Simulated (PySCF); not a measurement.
The system is C2O2H4, in a box.

```
CELL_PARAMETERS angstrom
13.00000 0.00000 0.00000
0.00000 12.00000 0.00000
0.00000 0.00000 12.00000
ATOMIC_POSITIONS crystal
C 0.42508 0.54424 0.46480
C 0.50880 0.52370 0.52515
O 0.58905 0.59345 0.53114
O 0.52601 0.43207 0.58824
H 0.41954 0.62039 0.41743
H 0.36218 0.48546 0.46254
H 0.63982 0.56057 0.57942
H 0.46769 0.38311 0.58280
```

Base run:

- Program: PySCF 2.14.0
- Functional: B3PW91
- Dispersion: D3
- Potentials or basis: 6-31g* (all-electron)
- k mesh: 1 × 1 × 1
- Occupations: fixed
- Spin: no spin polarisation

Its results: gap between the frontier levels 7.64 eV.

Q: After a change of settings the same cell gave: gap between the frontier levels 5.57 eV. Which change was it?
A. functional from B3PW91 to MN15-L
B. functional from B3PW91 to PBE; dispersion from D3 to none
C. functional from B3PW91 to revTPSS; dispersion from D3 to D4

A: B.

Caveats: this is a molecule in a periodic box at the Γ point, so its band gap is the HOMO-LUMO gap; the basis of atomic orbitals isn't converged, which shifts pressures, moduli and gaps.

Timing: 5 timed runs behind this (inputs of 8 atoms) needed 17 to 28 s of wall time each (median 18 s), on 2 threads of Intel Xeon at 2.7 GHz. The hosts were shared with other jobs.
